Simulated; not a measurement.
LuSb (WC-type structure)

The computed numbers are results of PBE, scalar-relativistic (no spin polarisation) in a plane-wave PAW code at 420 eV, Γ-centred 10×10×8 mesh, 0.05 eV Gaussian smearing; PAW files: the program's generated set soft_2.

```
Lu Sb
1.0
     4.20586    0.00000    0.00000
    -2.10293    3.64238    0.00000
     0.00000    0.00000    3.82324
Lu Sb
1 1
Direct
  0.00000 0.00000 0.00000
  0.66667 0.33333 0.50000
```

This is a trial structure: such lanthanide and actinide compounds mostly take the rock-salt structure.

The cell above was scaled in volume, and shape and atoms were relaxed at each volume within its symmetry. Energies are counted from the cell above.

```tsv
V (Å³/atom)	ΔE (meV/atom)	P from the stress (GPa)
27.674	17.65	3.66
28.113	9.13	2.56
28.699	2.24	1.22
29.285	0.00	0.01
29.870	2.01	-1.07
30.456	7.73	-2.08
31.335	22.77	-3.38
32.213	44.50	-4.51
```

Problem. Do the energies and the pressures agree? Compare −ΔE/ΔV between neighbouring points (1 meV/Å³ = 0.1602 GPa) with the mean of their pressures.

Solution. 
```tsv
interval (Å³/atom)	−ΔE/ΔV (GPa)	mean P (GPa)
27.67 to 28.11	3.1	3.1
28.11 to 28.70	1.9	1.9
28.70 to 29.28	0.6	0.6
29.28 to 29.87	-0.5	-0.5
29.87 to 30.46	-1.6	-1.6
30.46 to 31.33	-2.7	-2.7
31.33 to 32.21	-4.0	-3.9
```
They differ by 0.02 GPa at most.

Problem. What do the two routes give for V0, B0 and B0′?

Solution. A third-order Birch–Murnaghan fit of the energies: V0 = 29.29 Å³/atom, B0 = 57 GPa, B0′ = 4.0. A polynomial of P in ln V, with B = −dP/d ln V at P = 0: V0 = 29.29 Å³/atom, B0 = 57 GPa, B0′ = 4.0.

B0·V0 = 57.4 GPa × 29.29 Å³ = 10.50 eV/atom sets the scale: near the minimum ΔE ≈ ½ B0 V0 x², with x = V/V0 − 1, and a pressure of 0.6 GPa squeezes the volume by about 1 %. At the ends of the curve: x = −5.5 % predicts 16.0 meV/atom and the run gives 17.6; x = +10.0 % predicts 52.1 meV/atom and the run gives 44.5. The curve is steeper than the parabola on the compressed side and flatter on the expanded side: the bulk modulus rises with pressure.

Spin–orbit coupling, which matters for such heavy elements, is left out. The run is a metal.

Wall time of the runs with 2 atoms in the input, where recorded: PBE fixed-volume relaxation (7 runs), 11 to 26 s each; PBE single point, 30 s. They ran on 2 threads of Arm Neoverse V2. Launch command: `dft run input.yaml --threads 2 --pin off --max-ram 2662MiB --backend cpu --events-out ev --progress --plain --runs-dir out`. This isn't a like-for-like benchmark. The hosts were shared with other jobs. The program was a development build.
